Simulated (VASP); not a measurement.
# ZrO2 (Fm-3m) in VASP: further runs, part 2 of 2

VASP 6.6.1.

**3. Single point, PBEsol**

Input file INCAR:

```
SYSTEM = ZrO2
PREC     = Accurate       ! precision mode
ENCUT    = 700            ! plane-wave cutoff, eV
EDIFF    = 1E-7           ! SCF threshold, eV
ISMEAR   = 0              ! smearing method
SIGMA    = 0.05           ! smearing width, eV
LREAL    = .FALSE.        ! projectors in reciprocal space
LASPH    = .TRUE.         ! aspherical terms in the spheres
NELM     = 80             ! most SCF steps
ALGO     = Fast           ! electronic algorithm
ISIF     = 2              ! what is computed and relaxed
LWAVE    = .FALSE.        ! write WAVECAR
LCHARG   = .FALSE.        ! write CHGCAR
GGA      = PS             ! functional
```

Input file KPOINTS:

```
regular mesh
0
G
  6 6 6
  0 0 0
```

Input file POSCAR:

```
ZrO2
1.0
    0.0000000000      2.6500000000      2.6500000000
    2.6500000000      0.0000000000      2.6500000000
    2.6500000000      2.6500000000      0.0000000000
Zr O
1 2
Direct
    0.0000000000      0.0000000000      0.0000000000
    0.2500000000      0.2500000000      0.2500000000
    0.7500000000      0.7500000000      0.7500000000
```

Potentials or basis: VASP PAW PBE potentials, release 64 (Zr_sv, O).

Run with:

```console
$ cat potpaw_PBE.64/Zr_sv/POTCAR potpaw_PBE.64/O/POTCAR > POTCAR
$ mpirun -np 1 vasp_std > vasp.out
```

OUTCAR:

```text
SYSTEM = ZrO2
   PREC = Accurate
   ENCUT = 700
   EDIFF = 1E-7
   ISMEAR = 0
   LREAL = .FALSE.
   LASPH = .TRUE.
   NELM = 80
   ISIF = 2
   GGA = PS

 ion  position               nearest neighbor table
   1  0.000  0.000  0.000-   3 2.29   3 2.29   3 2.29   2 2.29   3 2.29   2 2.29   2 2.29   2 2.29

   2  0.250  0.250  0.250-   1 2.29   1 2.29   1 2.29   1 2.29
   3  0.750  0.750  0.750-   1 2.29   1 2.29   1 2.29   1 2.29

  LATTYP: Found a face centered cubic cell.
 ALAT       =     5.3000000000

[... 487 lines left out ...]

  FORCE on cell =-STRESS in cart. coord.  units (eV):
  Direction    XX          YY          ZZ          XY          YZ          ZX
  --------------------------------------------------------------------------------------
  -------------------------------------------------------------------------------------
  Total       -6.0284251     -6.0284251     -6.0284251      0.0000000     -0.0000000      0.0000000
  in kB     -259.5056582   -259.5056582   -259.5056582      0.0000000     -0.0000000      0.0000000
  external PRESSURE =    -259.5056582 kB  Pullay stress =       0.0000000 kB

 VOLUME and BASIS-vectors are now :
 -----------------------------------------------------------------------------
  energy-cutoff  :      700.00
  volume of cell :       37.22
      direct lattice vectors                 reciprocal lattice vectors
     0.000000000  2.650000000  2.650000000    -0.188679245  0.188679245  0.188679245
     2.650000000  0.000000000  2.650000000     0.188679245 -0.188679245  0.188679245
     2.650000000  2.650000000  0.000000000     0.188679245  0.188679245 -0.188679245

 POSITION                                       TOTAL-FORCE (eV/Angst)
 -----------------------------------------------------------------------------------
      0.00000      0.00000      0.00000        -0.000000      0.000000     -0.000000
      1.32500      1.32500      1.32500        -0.000000     -0.000000      0.000000
      3.97500      3.97500      3.97500         0.000000      0.000000     -0.000000
 -----------------------------------------------------------------------------------
    total drift:                                0.000000     -0.000000      0.000000

  FREE ENERGIE OF THE ION-ELECTRON SYSTEM (eV)
  ---------------------------------------------------
  free  energy   TOTEN  =       -29.5163104275 eV

  energy  without entropy=      -29.5163104275  energy(sigma->0) =      -29.51631043
```

stdout:

```text
POSCAR found type information on POSCAR ZrO
 POSCAR found :  2 types and       3 ions
 scaLAPACK will be used
 -----------------------------------------------------------------------------
|                                                                             |
|                                                                             |
|     You enforced a specific xc type in the INCAR file but a different       |
|     I HOPE YOU KNOW WHAT YOU ARE DOING!                                     |
|                                                                             |
 -----------------------------------------------------------------------------

 LDA part: xc-table for (Slater+PW92), standard interpolation
 POSCAR, INCAR and KPOINTS ok, starting setup
 FFT: planning ... GRIDC
 FFT: planning ... GRID_SOFT
 FFT: planning ... GRID
 WAVECAR not read
 entering main loop
WARNING in EDDRMM: call to ZHEGV failed, returncode =   6  3      5
 num prob WARNING in EDDRMM: call to ZHEGV failed, returncode =   6  3      2
 num prob RMM:  22    -0.295163101621E+02   -0.27213E-06   -0.26322E-06   571   0.641E-03    0.992E-04
 num prob  num prob  num prob RMM:  24    -0.295163104275E+02   -0.57067E-07   -0.64123E-07   466   0.357E-03
```

Run time: 34 s. Hardware: 1 thread of Intel Xeon Platinum 8488C (Sapphire Rapids), shared host; peak memory 0.18 GiB.

Results:

```
Free energy            : -29.5163 eV
Pressure               : -26.0 GPa
Band gap on the k mesh : 2.95 eV, indirect (least direct gap 3.29 eV)
```

Caveat: so large a pressure means that the cell lies far from this level's equilibrium, or that cutoff or potentials fall short; the potentials were made for another functional, which shifts forces and pressure. A k mesh can miss the band edges.

**4. Single point, LDA**

INCAR: that of step 3 with these lines changed.

```diff
@@ -13,2 +13 @@
 LCHARG   = .FALSE.        ! write CHGCAR
-GGA      = PS             ! functional
```

KPOINTS is that of step 3.

POSCAR is that of step 3.

Potentials or basis: VASP PAW LDA potentials, release 64 (Zr_sv, O).

Run with:

```console
$ cat potpaw_LDA.64/Zr_sv/POTCAR potpaw_LDA.64/O/POTCAR > POTCAR
$ mpirun -np 1 vasp_std > vasp.out
```

Wall time 28 s (1 thread of Intel Xeon Platinum 8488C (Sapphire Rapids), shared host); peak memory 0.16 GiB.

It converged, with:

- Free energy: -30.8051 eV
- Pressure: -30.5 GPa
- Band gap on the k mesh: 2.90 eV, indirect (least direct gap 3.24 eV)

Levels at points of the mesh, in eV from the valence-band top:
```tsv
k point	band 8	band 9	band 10	band 11	band 12	band 13	band 14	band 15	band 16
(0.00, 0.00, 0.00)	-4.62	-4.62	-0.50	-0.50	-0.50	2.90	2.90	5.50	8.02
(0.50, 0.00, 0.00)	-3.72	-2.38	-2.34	-1.55	-1.55	3.43	3.43	5.08	8.37
(0.50, 0.50, 0.00)	-2.95	-2.95	-1.36	-1.36	0.00	3.24	4.03	4.84	6.28
```

Caveat: the pressure on the cell as given is tens of GPa. A hybrid or GW would open this gap; LDA tends to underestimate it.

**5. Summary**

```csv
level,potentials or basis,gap on the mesh (eV),pressure (GPa)
PBE,"VASP PAW PBE potentials, release 64 (Zr_sv, O)",3.01,-20.0
PBEsol,"VASP PAW PBE potentials, release 64 (Zr_sv, O)",2.95,-26.0
LDA,"VASP PAW LDA potentials, release 64 (Zr_sv, O)",2.90,-30.5
```

Alike in all rows: task single point; no spin polarisation; cell as given; k mesh 6 × 6 × 6; cutoff (eV) 700; smearing gaussian 0.05 eV.

Caveats: so large a pressure means that the cell lies far from this level's equilibrium, or that cutoff or potentials fall short (some runs); the potentials were made for another functional, which shifts forces and pressure (some runs); the pressure on the cell as given is tens of GPa (some runs).

Total energies depend on the potentials used, so only differences within one code and one set of settings carry meaning.
